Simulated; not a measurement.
The guess for SnBr₂ was made by a generator: sheets of the CuI2 type stacked, one a cell (Cmmm, No. 65) (elements of the layers in order: SnBr2 (CuI2 type)). A sheet's type names the database crystal that the layer was cut from.

```cif
data_structure
_symmetry_space_group_name_H-M 'Cmmm'
_symmetry_Int_Tables_number 65
_cell_length_a 4.9701
_cell_length_b 7.5600
_cell_length_c 4.9701
_cell_angle_alpha 90.000
_cell_angle_beta 90.000
_cell_angle_gamma 90.000
_cell_volume 186.75
loop_
_atom_site_label
_atom_site_type_symbol
_atom_site_symmetry_multiplicity
_atom_site_Wyckoff_symbol
_atom_site_fract_x
_atom_site_fract_y
_atom_site_fract_z
_atom_site_occupancy
Sn1 Sn 2 a 0.00000 0.00000 0.00000 1
Br1 Br 2 d 0.00000 0.00000 0.50000 1
Br2 Br 2 b 0.50000 0.00000 0.00000 1
```

All numbers below come from DFT PBE+D3(BJ), scalar-relativistic, plane waves, PAW. Cutoff 420 eV, Gaussian smearing, Γ-centred meshes. Cell and atoms relax first on a coarse mesh and then on a converged one. In between, the cell is made exact in the group found at 0.06 Å. The steps can't lower the symmetry of their start. No spin polarisation.

A guess keeps its type if space group and coordination stay and the shape of the cell changes little (axis ratios within about 15 %, angles within 6°); the volume may change.

Question: Does this structure survive the relaxation?

Answer: It doesn't keep its type. The symmetry goes from Cmmm (No. 65) to P4/mmm (No. 123). The volume per atom grows by 11.7 %, from 31.1 to 34.8 Å³. The shortest distance goes from 2.49 Å (Sn–Br) to 2.82 Å (Sn–Br). Counting neighbours within 15 % of an atom's shortest distance, the start has Br 2, Sn 4 and the end Br 2/4, Sn 6. In detail, at the end Sn is surrounded by 2 Br at 2.82 Å and 4 Br at 3.04 Å; around Br on its first site lie 2 Sn at 2.82 Å; around Br on its second site lie 4 Sn at 3.04 Å.

```cif
data_structure
_symmetry_space_group_name_H-M 'P4/mmm'
_symmetry_Int_Tables_number 123
_cell_length_a 4.2974
_cell_length_b 4.2974
_cell_length_c 5.6483
_cell_angle_alpha 90.000
_cell_angle_beta 90.000
_cell_angle_gamma 90.000
_cell_volume 104.31
loop_
_atom_site_label
_atom_site_type_symbol
_atom_site_symmetry_multiplicity
_atom_site_Wyckoff_symbol
_atom_site_fract_x
_atom_site_fract_y
_atom_site_fract_z
_atom_site_occupancy
Sn1 Sn 1 a 0.00000 0.00000 0.00000 1
Br1 Br 1 b 0.00000 0.00000 0.50000 1
Br2 Br 1 c 0.50000 0.50000 0.00000 1
```

The last run used an 8×8×6 mesh (in the run's order of axes) for its 3-atom cell and Gaussian smearing of 0.01 eV. A structure relaxed within its symmetry needn't be a true minimum. Another cell of SnBr2 relaxed alike, in Pmc2_1, lies 47 meV/atom lower, so this cell isn't the stable form at this level.

In counts of neighbours, a slash parts the counts of unlike sites.

Wall time of the runs, where recorded: PBE+D3(BJ) single point (3 atoms), 2.5 s; PBE+D3(BJ) cell relaxation (3 runs, 3 to 6 atoms), 22 s to 2.9 min each. They ran on one thread of Arm Neoverse V2. Launch command: `dft run input.yaml --threads 1 --pin off --max-ram 2048MiB --backend cpu --events-out ev --progress --plain --runs-dir out`. The times give a sense of scale, and aren't a controlled comparison. The hosts were shared with other jobs. The program was a development build.
